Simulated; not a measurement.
**Where the states of FeN lie**

```cif
data_structure
_symmetry_space_group_name_H-M 'F-43m'
_symmetry_Int_Tables_number 216
_cell_length_a 4.2234
_cell_length_b 4.2234
_cell_length_c 4.2234
_cell_angle_alpha 90.000
_cell_angle_beta 90.000
_cell_angle_gamma 90.000
_cell_volume 75.33
loop_
_atom_site_label
_atom_site_type_symbol
_atom_site_symmetry_multiplicity
_atom_site_Wyckoff_symbol
_atom_site_fract_x
_atom_site_fract_y
_atom_site_fract_z
_atom_site_occupancy
Fe1 Fe 4 a 0.00000 0.00000 0.00000 1
N1 N 4 d 0.25000 0.25000 0.75000 1
```

The runs use the primitive cell with vectors (0.000, 2.112, 2.112), (2.112, 0.000, 2.112), (2.112, 2.112, 0.000) Å, to which the k mesh refers.

The cell was built from the zincblende type and relaxed in the same program, and has space group F-43m; it needn't be a known or the stable phase.

The calculation used DFT, PBE, all-electron LAPW, scalar-relativistic.

Settings: a Γ-centred 13×13×13 k mesh, Fermi–Dirac smearing of 0.05 eV, basis error target 0.5 meV/atom, spin-polarised from start moments Fe1 3 μB (the moments died away, and the run ended non-magnetic).

States per eV and cell, averaged over 0.6 eV, from -7.6 to 5.4 eV, with energies (bin centres) from the Fermi level; empty bins are left out. The partial columns, the largest 4 alone, are projections on Löwdin-orthogonalised atomic shells (those that the program's projection atoms carry: the occupied ones and, for some elements, an empty d or f shell; other empty shells have no column), summed over atoms of an element. Weights on diffuse s and p shells depend on that basis and aren't pure angular character.

```
E (eV)  total  Fe 3d  N 2p  Fe 4s  N 2s
  -7.4   0.34   0.10  0.21   0.03  0.00
  -6.8   2.75   0.66  1.83   0.18  0.03
  -6.2   0.24   0.09  0.14   0.01  0.00
  -5.6   2.98   1.17  1.72   0.07  0.00
  -5.0   2.64   0.92  1.66   0.04  0.00
  -4.4   1.05   0.25  0.78   0.01  0.00
  -2.6   0.13   0.11  0.01   0.00  0.00
  -2.0   1.41   1.25  0.07   0.02  0.02
  -1.4   2.32   2.23  0.06   0.01  0.00
  -0.8   2.80   2.74  0.04   0.01  0.00
  -0.2   1.86   1.50  0.24   0.02  0.05
   0.4   0.99   0.73  0.19   0.00  0.04
   1.0   1.52   1.08  0.33   0.00  0.06
   1.6   1.86   1.19  0.56   0.00  0.04
   2.2   1.85   1.09  0.68   0.00  0.03
   2.8   1.12   0.62  0.45   0.00  0.02
   3.4   0.67   0.35  0.29   0.01  0.02
   4.0   0.13   0.06  0.06   0.00  0.00
   4.6   0.04   0.00  0.01   0.02  0.01
   5.2   0.08   0.00  0.01   0.04  0.02
```

**Question.** Which of the resolved shells contributes most within 0.3 eV of the Fermi level?

**Answer.** Fe 3d, with 78 % of all states there; N 2p follows with 16 %.

**Question.** Where is the centre of the filled Fe 3d states between -14 eV and the top of the filled states?

**Answer.** -2.49 eV from the Fermi level.

The run behind this (2 atoms in its input) needed 1.9 min of wall time on one thread of Arm Neoverse V1. Command: `dft run input.yaml --threads 1 --pin off --max-ram 3072MiB --backend cpu --events-out ev --progress --plain --runs-dir out`. The host was shared, and the program was a development build.
